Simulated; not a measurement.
Theory: DFT PBE, scalar-relativistic, plane waves, PAW. All cells share a 420 eV cutoff and Γ-centred k meshes spaced at most about 0.3 Å⁻¹ (about 0.25 or finer for metals, 2π included). No spin polarisation.

All energies are static (0 K, no zero-point motion).

Two relaxed structures of Zn3O:

A. Space group P-3m1 (No. 164), trigonal, a = 2.999 Å, c = 6.769 Å. Around Zn on a site of symmetry 3m lie 3 O at 2.18 Å and 3 Zn at 2.69 Å; Zn on a site of symmetry -3m is surrounded by 6 Zn at 2.69 Å, 6 Zn at 3.00 Å and 2 O at 3.38 Å; O has 6 Zn at 2.18 Å, 6 O at 3.00 Å and 2 Zn at 3.38 Å.

B. Space group P3m1 (No. 156), trigonal, a = 3.098 Å, c = 6.886 Å. Around Zn on its first site lie 3 O at 2.01 Å and 3 Zn at 2.76 Å; Zn on its second site has 1 O at 1.92 Å and 3 Zn at 2.63 Å; around Zn on its third site lie 6 Zn at 2.63–2.76 Å and 6 Zn at 3.10 Å; around O lie 4 Zn at 1.92–2.01 Å.

Task: Which form is favoured at zero pressure, and by what margin per atom?

Result: B is lower, by 68 meV/atom. A has space group P-3m1 (No. 164), 13.2 Å³/atom and no gap on its mesh; B has space group P3m1 (No. 156), 14.3 Å³/atom and no gap. Counting Zn atoms around O (those within 1.25 times the shortest such distance or 1.15 times the sum of covalent radii), A has O 6 and B has O 4. The lower one is the more open, so pressure narrows the difference. Both come from invented guesses.

Cells relaxed within their symmetry can be saddle points.
